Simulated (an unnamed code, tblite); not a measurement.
LaN: GFN2-xTB, run from Python

These are simulated results from tblite 0.8.0, not measurements. The cell was built from a prototype and was relaxed with r2SCAN in plane waves (unnamed code). It may be hypothetical. It is a single sheet, repeated along a and b, with vacuum along c. All runs are without spin polarisation.

The sheet's in-plane cell has a = 4.039 Å, b = 4.039 Å (γ = 120.0°), and its outermost atoms lie 0.01 Å apart along the normal. La has 3 N at 2.33 Å; N has 3 La at 2.33 Å.

tblite solves periodic systems at the zone centre alone, so the script builds a cluster of 3×3×1 conventional cells (18 atoms), which folds in a coarse mesh of k points.

run.py reads:

```python
import json
from ase import Atoms
from ase.build import make_supercell
from ase.units import Bohr, GPa, Hartree
from tblite.interface import Calculator

atoms = Atoms(['La', 'N'],
              cell=[[4.03949529, 0.0, 0.0], [-2.01974764, 3.49830554, 0.0], [0.0, 0.0, 24.6]],
              scaled_positions=[[0.333333333, 0.666666667, 0.333224924], [0.666666667, 0.333333333, 0.333441743]],
              pbc=True)
cluster = make_supercell(atoms, [[3, 0, 0], [0, 3, 0], [0, 0, 1]])
calc = Calculator('GFN2-xTB', cluster.numbers, cluster.positions / Bohr, lattice=cluster.cell[:] / Bohr, periodic=cluster.pbc)
calc.set('temperature', 0.02 / Hartree)
calc.set('max-iter', 150)
res = calc.singlepoint()
levels = res.get('orbital-energies') * Hartree
nv = round(res.get('orbital-occupations').sum() / 2)
cells = len(cluster) // len(atoms)
out = {'energy_per_cell': res.get('energy') * Hartree / cells, 'homo': levels[nv - 1], 'lumo': levels[nv],
       'stress': (-res.get('virial') * Hartree / cluster.get_volume() / GPa).tolist(), 'charges': res.get('charges')[:len(atoms)].tolist(), 'electrons': 2 * nv / cells}
json.dump(out, open('results.json', 'w'))
for key, value in out.items():
    print(key, value)
```

Command: `python run.py`.

What it printed:

```
------------------------------------------------------------
  cycle        total energy    energy error   density error
------------------------------------------------------------
      1     -31.93544132805  -3.1991299E+01   6.6271499E-01
      2     -19.46654703672   1.2468894E+01   1.2116024E+00
      3     -34.54450399558  -1.5077957E+01   5.0334772E-01
      4     -35.44822017958  -9.0371618E-01   3.6238020E-01
      5     -36.06889948917  -6.2067931E-01   1.9875764E-01
      6     -36.33816993996  -2.6927045E-01   8.7304623E-02
      7     -36.36203884322  -2.3868903E-02   5.7384689E-02
      8     -36.32691176574   3.5127077E-02   5.4874160E-02
      9     -36.35912519711  -3.2213431E-02   4.5022390E-02
     10     -36.35900583386   1.1936325E-04   4.5044695E-02
     11     -36.36201936757  -3.0135337E-03   4.5532698E-02
     12     -36.35790611827   4.1132493E-03   4.4254858E-02
     13     -36.33864438551   1.9261733E-02   4.1302014E-02
     14     -36.36100840499  -2.2364019E-02   4.8751416E-02
     15     -36.36061257995   3.9582504E-04   4.0337805E-02
     16     -36.36069984894  -8.7268986E-05   2.9851337E-02
     17     -36.36124865039  -5.4880146E-04   2.2455010E-02
     18     -36.36386794969  -2.6192993E-03   9.1201032E-03
     19     -36.36417319962  -3.0524993E-04   7.5175476E-03
     20     -36.36447120700  -2.9800738E-04   4.2088163E-03
     21     -36.36450787245  -3.6665455E-05   3.0455183E-03
     22     -36.36450256402   5.3084342E-06   3.1999846E-03
     23     -36.36454673031  -4.4166292E-05   3.3409219E-03
     24     -36.36456445506  -1.7724749E-05   1.1427325E-03
     25     -36.36457167871  -7.2236535E-06   1.3728115E-03
     26     -36.36457677437  -5.0956623E-06   1.5129552E-03
     27     -36.36457881025  -2.0358722E-06   1.9479526E-03
     28     -36.36457984390  -1.0336564E-06   2.2535134E-03
     29     -36.36457976792   7.5976772E-08   2.2549413E-03
     30     -36.36457888015   8.8777138E-07   1.6105173E-03
     31     -36.36458271066  -3.8305027E-06   9.6967548E-04
     32     -36.36458279921  -8.8552774E-08   1.0014141E-03
     33     -36.36458684077  -4.0415571E-06   7.6791283E-04
     34     -36.36458761145  -7.7068049E-07   7.4873140E-04
     35     -36.36458945300  -1.8415565E-06   7.1817895E-04
     36     -36.36458964943  -1.9643000E-07   6.5975480E-04
     37     -36.36458910234   5.4709778E-07   5.5952098E-04
     38     -36.36458802281   1.0795231E-06   9.0034843E-04
     39     -36.36458994765  -1.9248386E-06   8.1643517E-04
     40     -36.36458977002   1.7763150E-07   9.1720402E-04
     41     -36.36458967438   9.5639621E-08   9.1466269E-04
     42     -36.36458971611  -4.1727091E-08   8.0085829E-04
     43     -36.36458984125  -1.2514536E-07   7.7551185E-04
     44     -36.36458986727  -2.6020153E-08   8.2619449E-04
     45     -36.36458971838   1.4889011E-07   8.3661508E-04
     46     -36.36458941923   2.9915633E-07   9.1327366E-04
     47     -36.36458986317  -4.4393907E-07   7.0801225E-04
     48     -36.36458996867  -1.0550149E-07   6.3551495E-04
     49     -36.36459096200  -9.9333158E-07   2.7690254E-04
     50     -36.36459121825  -2.5624886E-07   1.4914048E-04
     51     -36.36459122319  -4.9443898E-09   1.4963756E-04
     52     -36.36459121439   8.8048466E-09   1.8360726E-04
     53     -36.36459121631  -1.9238513E-09   1.8137028E-04
     54     -36.36459122670  -1.0387772E-08   1.7241585E-04
     55     -36.36459122355   3.1446632E-09   2.5782486E-04
     56     -36.36459124173  -1.8173722E-08   1.9040438E-04
     57     -36.36459120100   4.0722888E-08   2.3160722E-04
     58     -36.36459117874   2.2260473E-08   2.6552445E-04
     59     -36.36459127248  -9.3741136E-08   1.9402698E-04
     60     -36.36459128254  -1.0055388E-08   1.9402683E-04
     61     -36.36459131973  -3.7190773E-08   1.6123394E-04
     62     -36.36459134459  -2.4862189E-08   9.5366447E-05
     63     -36.36459134273   1.8651605E-09   1.0255094E-04
     64     -36.36459135594  -1.3214901E-08   1.3973615E-05
------------------------------------------------------------

energy_per_cell -109.94788144499275
homo -8.883218888598645
lumo -8.883212797606204
stress [[0.7788251265129756, -1.3018666930880615e-06, 8.847147847555078e-11], [-1.3018666930756491e-06, 0.7788236061734577, 4.586868725232409e-11], [8.847147845200764e-11, 4.586868725289121e-11, 0.023616995070523145]]
charges [0.4842552695797283, -0.4842331735227343]
electrons 8.0
```

The cycle table is in hartree for the whole cluster, and the lines after it are in eV (the energy for one cell). The printed stress is in GPa and positive in compression, and the pressure is its mean diagonal, here averaged over the vacuum too.

GFN2-xTB gives no gap at the points read. On the same cell, plane-wave PBE (unnamed code, 12×12×1 k points and the special points) gives no gap (an overlap of 0.19 eV at the points read) and r2SCAN no gap (an overlap of 0.02 eV at the points read); on shared hosts these took about 13 and 38 core-seconds on the 2-atom cell. Spin-orbit coupling, left out in all these runs, can cut or reorder the gap by tenths of an eV, up to about 1 eV with Pb or Bi.

xTB was fitted mostly to molecules, and a small cluster samples few k points, so gaps, pressures and kinks along a curve can be far from a solid's.

The runs are scalar-relativistic, without spin-orbit coupling.
